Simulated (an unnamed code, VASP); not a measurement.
YN: VASP beside the unnamed code

```
Y N
1.0
     0.00000    2.63372    2.68666
     2.63372    0.00000    2.68666
     2.63372    2.63372    0.00000
Y N
1 1
Direct
  0.00000 0.00000 0.00000
  0.25000 0.25000 0.25000
```

Change from the starting cell: uniaxial_z strain +2.0%.

Alike in both runs: task single point; functional HSE06; k mesh 6 × 6 × 6; no spin polarisation.

|  | VASP | unnamed code |
| --- | --- | --- |
| version | VASP 6.6.1 | unnamed code |
| potentials or method | VASP PAW PBE potentials, release 64 (Y_sv, N) | plane waves, PAW |
| plane-wave cutoff (eV) | 520 | 420 |
| occupations | gaussian, width 0.01 eV | fixed |
| valence electrons in the cell | 16 | 16 |

```tsv
	VASP	unnamed code	unnamed code less VASP
gap on the k mesh at the Fermi level (eV)	2.96	2.98	+0.018
pressure (GPa)	-3.4	-3.2	+0.24
largest component of the traceless stress (GPa)	0.57	0.56	-0.007
```

The unnamed code warned: «stress_exchange_threshold_loose».

Caveats: the PAW data sets were made with another functional, which shifts forces and pressure a little (VASP). A k mesh can miss the band edges.
